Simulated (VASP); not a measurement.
# AlGa3As4 (Amm2) in VASP: band structure with HSE06

Aim: the band structure of AlGa3As4 with HSE06.

All numbers are computed with VASP 6.6.1; they aren't measurements. Logs are shortened: lines on timing, memory, paths and dates and some standing lists are left out, and cuts for length are marked.

### 1 Starting point

Symmetry: Amm2, No. 38, orthorhombic system. Conventional cell: a = 4.008 Å, b = 8.017 Å, c = 11.336 Å, α = 90.00°, β = 90.00°, γ = 90.00°. Around Al (site symmetry mm2) lie 4 As at 2.45 to 2.46 Å. Around Ga (site symmetry m) lie 4 As at 2.45 to 2.46 Å. Ga (site symmetry mm2) is surrounded by 4 As at 2.45 to 2.46 Å. As (site symmetry m) has 3 Ga at 2.45 Å and 1 Al at 2.46 Å as nearest neighbours. As (site symmetry mm2) is surrounded by 4 Ga at 2.46 Å. Around As (site symmetry mm2) lie 2 Ga at 2.45 Å and 2 Al at 2.45 Å.

The cell was built by a generator and needn't be a form met in nature.

### 2 Band structure, HSE06

Input file POSCAR:

```
AlGa3As4                                
1.0
   -5.6685454383      5.6685454383      0.0000000000
   -5.6685671410     -0.0000217027      5.6678114543
    0.0000217027      5.6685671410      5.6678114543
  Al              Ga              As            
     2     6     8
Direct
     0.0002247072562021    0.9997752927437978    0.9997752927437978
     0.5002247072562022    0.9997752927437978    0.9997752927437978
     0.0000010609580320    0.5002642153882946    0.9997336626956344
     0.0000010609580320    0.9997336626956344    0.5002642153882946
     0.5000010609580320    0.5002642153882946    0.9997336626956344
     0.5000010609580320    0.9997336626956344    0.5002642153882946
     0.9998517477827530    0.5001482522172470    0.5001482522172470
     0.4998517477827529    0.5001482522172470    0.5001482522172470
     0.8749727129901912    0.8749767146498875    0.3750778593697301
     0.3749727129901912    0.8749767146498875    0.3750778593697301
     0.8749902470798386    0.3750097529201613    0.3750097529201613
     0.8749857499847528    0.8750142500152472    0.8750142500152472
     0.3749902470798387    0.3750097529201613    0.3750097529201613
     0.3749857499847528    0.8750142500152472    0.8750142500152472
     0.8749727129901912    0.3750778593697301    0.8749767146498875
     0.3749727129901912    0.3750778593697301    0.8749767146498875
```

Input file INCAR.step1:

```
ALGO = Normal ; EDIFF = 1E-5
ENCUT = 520 ; GGA = PE
ISIF = 2 ; ISMEAR = 0
LASPH = T ; LCHARG = F
LREAL = F ; LUSENCCL = F
LWAVE = T ; NBANDS = 76
NELM = 80 ; PREC = Accurate
SIGMA = 0.03
```

Input file INCAR.step2:

```
ALGO = Normal ; EDIFF = 1E-6
ENCUT = 520 ; GGA = PE
HFSCREEN = 0.2 ; ISIF = 2
ISMEAR = 0 ; ISTART = 1
LASPH = T ; LCHARG = F
LHFCALC = T ; LREAL = F
LUSENCCL = F ; LWAVE = F
NBANDS = 76 ; NELM = 80
PREC = Accurate ; PRECFOCK = Fast
SIGMA = 0.03
```

Input file KPOINTS:

```
k-points
0
Gamma
  2 2 2
```

Input file KPOINTS_OPT:

```
explicit points
6
Reciprocal
 0.0000000000  0.0000000000  0.0000000000 1
 0.3750000000  0.3750000000  0.7500000000 1
 0.5000000000  0.5000000000  0.5000000000 1
 0.6250000000  0.2500000000  0.6250000000 1
 0.5000000000  0.2500000000  0.7500000000 1
 0.5000000000  0.0000000000  0.5000000000 1
```

Potentials or basis: VASP PAW PBE potentials, release 64 (Al, Ga_d, As).

Launch:

```
$ cat potpaw_PBE.64/Al/POTCAR potpaw_PBE.64/Ga_d/POTCAR potpaw_PBE.64/As/POTCAR > POTCAR
$ cp INCAR.step1 INCAR
$ mpirun -np 1 vasp_std > vasp.out
$ cp INCAR.step2 INCAR
$ mpirun -np 1 vasp_std > vasp.out
```

OUTCAR:

```text
EDIFF = 1E-6
   ENCUT = 520
   GGA = PE
   HFSCREEN = 0.2
   ISIF = 2
   ISMEAR = 0
   ISTART = 1
   LASPH = T
   LHFCALC = T
   LREAL = F
   NELM = 80
   PREC = Accurate
   PRECFOCK = Fast

 ion  position               nearest neighbor table
   1  0.000  1.000  1.000-  12 2.45  14 2.45  15 2.46   9 2.46
   2  0.500  1.000  1.000-  12 2.45  14 2.45  16 2.46  10 2.46
   3  0.000  0.500  1.000-  12 2.45  15 2.45  16 2.45  11 2.46
   4  0.000  1.000  0.500-  12 2.45   9 2.45  10 2.45  11 2.46
   5  0.500  0.500  1.000-  14 2.45  16 2.45  15 2.45  13 2.46
   6  0.500  1.000  0.500-  14 2.45  10 2.45   9 2.45  13 2.46
[... 8 lines left out ...]
  15  0.875  0.375  0.875-   7 2.45   3 2.45   5 2.45   1 2.46
  16  0.375  0.375  0.875-   8 2.45   5 2.45   3 2.45   2 2.46

  LATTYP: Found a body centered tetragonal cell.
 ALAT       =     8.0165952223
 C/A-ratio  =     1.4140196173

  Lattice vectors:

 A1 = (   5.6685671410,   0.0000217027,  -5.6678114543)
 A2 = (  -5.6685671410,  -0.0000217027,  -5.6678114543)
 A3 = (   0.0000217027,   5.6685671410,   5.6678114543)

Analysis of symmetry for initial positions (statically):
=====================================================================
 Subroutine PRICEL returns following result:

  LATTYP: Found a base centered orthorhombic cell.
 ALAT       =     8.0165952223
 B/A-ratio  =     1.4140196173
 C/A-ratio  =     0.4999961714

  Lattice vectors:

 A1 = (  -2.8342944218,  -2.8342944218,  -5.6678114543)
 A2 = (  -2.8342944218,  -2.8342944218,   5.6678114543)
 A3 = (  -2.8342727192,   2.8342727192,   0.0000000000)

   2 primitive cells build up your supercell.

 Routine SETGRP: Setting up the symmetry group for a
 body centered tetragonal supercell.

 Subroutine GETGRP returns: Found  4 space group operations
 (whereof  4 operations were pure point group operations)
 out of a pool of 16 trial point group operations.

The static configuration has the point symmetry C_2v.

Analysis of symmetry for dynamics (positions and initial velocities):
=====================================================================
[... 122 lines left out ...]
   POTIM  = 0.5000    time-step for ionic-motion
   TEBEG  =    0.0;   TEEND  =   0.0 temperature during run
   PSTRESS=    0.0 pullay stress
   NELECT =     124.0000    total number of electrons
   NUPDOWN=      -1.0000    fix difference up-down
   EMIN   =  10.00;   EMAX   =-10.00  energy-range for DOS
   EFERMI =   0.00;   METHOD = LEGACY
   ISMEAR =     0;   SIGMA  =   0.03  broadening in eV -4-tet -1-fermi 0-gaus
   EFERMI_NEDOS =   21; number of points for ismear=-14 and -15
   IALGO  =     38    algorithm
   IMIX   =      1    mixing-type and parameters
     AMIX     =   0.40;   BMIX     =  1.00
     AMIX_MAG =   1.60;   BMIX_MAG =  1.00
  volume/ion in A,a.u.               =      22.77       153.63
  Fermi-wavevector in a.u.,A,eV,Ry     =   1.143101  2.160148 17.778470  1.306681
  Thomas-Fermi vector in A             =   2.279797
   LORBIT       =      0    0 simple, 1 ext, 2 COOP (PROOUT), +10 PAW based schemes
   GGA     = PE    functional components
   LHFCALC =     T    Hartree Fock is set to
   PRECFOCK=fast      Normal, Fast or Accurate (Low or Medium for compatibility)
   ENCUT4O =  -1.0   cutoff for four orbital integrals eV
   NKREDX  =     1    reduce k-point grid by
   NKREDY  =     1    reduce k-point grid by
   NKREDZ  =     1    reduce k-point grid by
   AEXX    =    0.2500 exact exchange contribution
   HFSCREEN=    0.2000 screening length (either q_TF or 0.3 A-1)
   HFSCREENC=   0.2000 screening length for correlation (either q_TF or 0.3 A-1)
   ENCUTFOCK=  -1.0 apply spherical cutoff to Coloumb kernel
   IVDW    =     0    specifies the selected vdW correction
   LEPSILON=     F    determine dielectric tensor
   LRPA    =     F    only Hartree local field effects (RPA)
 non-spin polarized calculation
 Gauss-broadening in eV      SIGMA  =   0.03
  energy-cutoff  :      520.00
  volume of cell :      364.24
 maximum number of plane-waves:      9841
 NGX is ok and might be reduce to    60
  NGX = 32; NGY = 32; NGZ = 32

 number of electron     123.9999938 magnetization

 Free energy of the ion-electron system (eV)
  ---------------------------------------------------
  ext. energy  EPLUGINS =         0.00000000
  ---------------------------------------------------
  free energy    TOTEN  =       -80.24763869 eV

  energy without entropy =      -80.24763869  energy(sigma->0) =      -80.24763869

 E-fermi :   3.6065     XC(G=0):  -7.8099

 val. band max:        3.4322970571   @ k =   0.0000   0.0000   0.0000
 cond. band min:       5.0652243892   @ k =   0.0000   0.0000   0.0000
 fundamental gap:      1.6329273321
 Fermi energy:         3.6064861008

 k-point     1 :       0.0000    0.0000    0.0000
  band No.  band energies     occupation
      1     -13.9165      2.00000
      2     -13.9152      2.00000
      3     -13.9034      2.00000
      4     -13.8884      2.00000
      5     -13.8850      2.00000
      6     -13.8782      2.00000
[... 374 lines left out ...]
     73       9.1724      0.00000
     74       9.4578      0.00000
 [bands above 74 left out]

------------------------ aborting loop because EDIFF is reached ----------------------------------------

  FORCE on cell =-STRESS in cart. coord.  units (eV):
  Direction    XX          YY          ZZ          XY          YZ          ZX
  --------------------------------------------------------------------------------------
  -------------------------------------------------------------------------------------
  Total        1.5492348      1.5492348      1.5384504     -0.0297492      0.0000000      0.0000000
  in kB        6.8145289      6.8145289      6.7670923     -0.1308559      0.0000000      0.0000000
  external PRESSURE =       6.7987167 kB  Pullay stress =       0.0000000 kB

 VOLUME and BASIS-vectors are now :
 -----------------------------------------------------------------------------
  energy-cutoff  :      520.00
  volume of cell :      364.24
      direct lattice vectors                 reciprocal lattice vectors
    -5.668545438  5.668545438  0.000000000    -0.088206050  0.088206050 -0.088217472
    -5.668567141 -0.000021703  5.667811454    -0.088205374 -0.088205374  0.088217472
     0.000021703  5.668567141  5.667811454     0.088205374  0.088205374  0.088217472

 POSITION                                       TOTAL-FORCE (eV/Angst)
 -----------------------------------------------------------------------------------
     -5.66855      5.66855     11.33308         0.000000     -0.000000      0.003705
     -8.50282      8.50282     11.33308         0.000000     -0.000000      0.003705
     -2.83577      5.66705      8.50171         0.000652      0.000652      0.000549
     -5.66705      2.83577      8.50171        -0.000652     -0.000652      0.000549
     -5.67004      8.50133      8.50171         0.000652      0.000652      0.000549
     -8.50133      5.67004      8.50171        -0.000652     -0.000652      0.000549
[... 8 lines left out ...]
     -7.08596      9.91968      7.08507         0.046238      0.046238     -0.047853
     -4.25168      7.08541      7.08507         0.046238      0.046238     -0.047853
 -----------------------------------------------------------------------------------
    total drift:                                0.000076     -0.000068      0.000611

  FREE ENERGIE OF THE ION-ELECTRON SYSTEM (eV)
  ---------------------------------------------------
  free  energy   TOTEN  =       -80.2476386868 eV

  energy  without entropy=      -80.2476386868  energy(sigma->0) =      -80.24763869
```

OUTCAR.step1:

```text
EDIFF = 1E-5
   ENCUT = 520
   GGA = PE
   ISIF = 2
[... 644 lines left out ...]
     -5.67004      8.50133      8.50171        -0.000357     -0.000357      0.000027
     -8.50133      5.67004      8.50171         0.000357      0.000357      0.000027
[... 8 lines left out ...]
     -7.08596      9.91968      7.08507         0.068965      0.068965     -0.069830
     -4.25168      7.08541      7.08507         0.068965      0.068965     -0.069830
 -----------------------------------------------------------------------------------
    total drift:                                0.000012     -0.000011      0.000630

  FREE ENERGIE OF THE ION-ELECTRON SYSTEM (eV)
  ---------------------------------------------------
  free  energy   TOTEN  =       -66.9820149834 eV

  energy  without entropy=      -66.9820149834  energy(sigma->0) =      -66.98201498
```

OSZICAR.step1:

```text
N       E                     dE             d eps       ncg     rms          rms(c)
DAV:   1     0.121477624372E+04    0.12148E+04   -0.51337E+04   832   0.209E+03
DAV:   2     0.180118256208E+03   -0.10347E+04   -0.99435E+03   800   0.611E+02
DAV:   3    -0.486543468879E+02   -0.22877E+03   -0.21812E+03   936   0.192E+02
DAV:   4    -0.675921045026E+02   -0.18938E+02   -0.18552E+02   904   0.536E+01
DAV:   5    -0.685702939761E+02   -0.97819E+00   -0.97573E+00  1048   0.131E+01    0.865E+00
DAV:   6    -0.671545788167E+02    0.14157E+01   -0.27101E+00  1088   0.125E+01    0.495E+00
DAV:   7    -0.669634787407E+02    0.19110E+00   -0.16453E+00   896   0.405E+00    0.170E+00
DAV:   8    -0.669756612765E+02   -0.12183E-01   -0.22357E-01   872   0.417E+00    0.431E-01
DAV:   9    -0.669801258521E+02   -0.44646E-02   -0.29436E-02   936   0.216E+00    0.153E-01
DAV:  10    -0.669810640801E+02   -0.93823E-03   -0.62993E-03  1024   0.797E-01    0.935E-02
DAV:  11    -0.669819087213E+02   -0.84464E-03   -0.24428E-03   848   0.285E-01    0.255E-02
DAV:  12    -0.669819971053E+02   -0.88384E-04   -0.21493E-04   932   0.229E-01    0.135E-02
DAV:  13    -0.669820117274E+02   -0.14622E-04   -0.92132E-05   968   0.610E-02    0.658E-03
DAV:  14    -0.669820149834E+02   -0.32560E-05   -0.12431E-05   588   0.300E-02
   1 F= -.66982015E+02 E0= -.66982015E+02  d E =-.508159E-17
```

Wall time 1.6 h (1 × NVIDIA H100 80GB with 1 thread of AMD EPYC 7R13 (Zen 3), shared host); peak memory 1.5 GiB.

Results:

* Free energy: -80.2476 eV
* Pressure: 0.7 GPa
* Largest force: 0.087 eV/Å
* Band gap on the k mesh: 1.63 eV
* Band gap along the path: 1.63 eV

Forces in eV/Å, atoms in the order of the input:
```
Al   0.000  0.000  0.004
Al   0.000  0.000  0.004
Ga   0.001  0.001  0.001
Ga  -0.001 -0.001  0.001
Ga   0.001  0.001  0.001
Ga  -0.001 -0.001  0.001
Ga   0.000  0.000  0.000
Ga   0.000  0.000  0.000
As  -0.046 -0.046 -0.048
As  -0.046 -0.046 -0.048
As   0.000  0.000  0.003
As   0.000  0.000  0.087
As   0.000  0.000  0.003
As   0.000  0.000  0.087
As   0.046  0.046 -0.048
As   0.046  0.046 -0.048
```

Levels at points of the mesh, in eV from the valence-band top:
```tsv
k point	band 59	band 60	band 61	band 62	band 63	band 64	band 65	band 66
(0.00, 0.00, 0.00)	-1.11	-0.01	-0.01	0.00	1.63	1.83	1.85	2.11
(0.50, 0.00, 0.00)	-0.67	-0.67	-0.67	-0.67	2.51	2.51	2.92	2.92
(0.00, 0.50, 0.00)	-0.74	-0.74	-0.59	-0.59	2.39	2.61	2.79	3.03
(0.50, 0.50, 0.00)	-1.23	-1.23	-1.19	-1.19	2.84	2.84	3.62	3.62
(0.00, 0.50, 0.50)	-1.23	-1.22	-1.20	-1.20	2.75	2.93	3.68	3.68
```

Caveat: the k mesh is coarse (spacing up to 0.48 Å⁻¹), so the values aren't converged, least of all with exact exchange; the PAW data sets were made with another functional, which shifts forces and pressure a little.
